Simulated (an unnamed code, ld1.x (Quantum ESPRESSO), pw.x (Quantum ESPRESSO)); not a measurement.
From atom to crystal: TM potential for silicon

* Element: silicon
* Generator: ld1.x (Quantum ESPRESSO) 7.5
* Type: norm-conserving Troullier–Martins (Kleinman–Bylander form)
* Functional: PBE
* Relativity: scalar-relativistic
* Frozen core: [Ne]
* Valence charge: 4
* Reference configuration: 3s2 3p2
* Partial waves: 3p (bound): rc 2.25 bohr; 3d channel at -0.15 Ry: rc 1.90 bohr; 3s (bound): rc 1.95 bohr
* Local potential: the s channel
* Core correction: none

Crystal test: sc Si in pw.x 7.5, no spin, 13³ k-points, Fermi–Dirac smearing 0.01 Ry, cutoffs 45/180 Ry. The reference is all-electron LAPW (unnamed code) with the same functional, mesh and smearing; V0 and B0 come from Birch–Murnaghan fits to the pressures at five volumes. Errors are pseudo minus all-electron; Δ is the rms difference of the E(V) curves that follow from these fits, minima aligned, over ±6 % about the mean V0. Mesh and smearing are coarse, so the numbers serve the comparison and aren't converged zero-temperature values; the lattice is a test structure that the element need not adopt.

All-electron: a0 = 2.536 Å (V0 = 16.31 Å³/atom), B0 = 99.3 GPa.

Question: How far does the potential miss the all-electron equation of state?

Answer: mean pressure error (GPa): -0.06; a0 (Å): 2.535; a0 error (%): -0.02; B0 error (%): -0.2; Δ (meV/atom): 0.2.

```tsv
V (Å³/atom)	P all-electron (GPa)	P pseudo (GPa)
15.506	5.60	5.52
15.914	2.57	2.50
16.322	-0.08	-0.13
16.730	-2.40	-2.44
17.138	-4.42	-4.46
```

Question: At the middle volume, how do free energy and pressure move when the wave cutoff is lowered (ecutrho kept at four times it)?

Answer:

| cutoff (Ry) | shift of F (meV/atom) | shift of P (GPa) |
| --- | --- | --- |
| 20 | +81.3 | -0.35 |
| 27 | +32.0 | -0.97 |
| 36 | +3.1 | -0.27 |

The run at the middle volume (84 k-points, 5 iterations) took about 4.1 s on one core of a shared host (Neoverse-V1, 32 threads, 247 GiB, load 20).
